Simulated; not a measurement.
Single point on Ga2O

System: generated Ga2O in a cell of bent three-atom units, strained and with atoms displaced.

Level of theory: DFT, PBE, all-electron full-potential LAPW, scalar-relativistic, point nucleus. Sampling: 2×2×2 (half-step shift) mesh with 0.15 eV Fermi–Dirac smearing (a coarse mesh, not converged over the zone). In metals such a mesh can move stress, forces and moments by their own size. No spin polarisation. Loosely bonded atoms or small units may carry spin, which this run forbids. Atoms are numbered as listed.

```
CELL_PARAMETERS angstrom
4.98031 -0.03617 -0.09317
-0.03617 4.74640 -0.03798
-0.09317 -0.03798 4.71629
ATOMIC_POSITIONS crystal
O 0.39959 0.13358 0.44668
Ga 0.47847 0.43829 0.65936
Ga 0.48612 0.84111 0.27689
```

```json
{"atom": "O1", "Fx (eV/Å)": "-1.350", "Fy (eV/Å)": "2.445", "Fz (eV/Å)": "1.320"}
{"atom": "Ga2", "Fx (eV/Å)": "0.233", "Fy (eV/Å)": "1.116", "Fz (eV/Å)": "0.804"}
{"atom": "Ga3", "Fx (eV/Å)": "1.117", "Fy (eV/Å)": "-3.561", "Fz (eV/Å)": "-2.125"}
```

Stress tensor (GPa, compression positive):
```
 0.53 -1.76 -0.97
-1.76 11.73  4.63
-0.97  4.63  4.59
```

```yaml
All-electron_free_energy_E_−_TS_its_zero_hangs_on_the_relativistic_scheme_and_nucleus: -107847.037 eV
Pressure: 5.62 GPa
Largest_force: 4.294 eV/Å
```
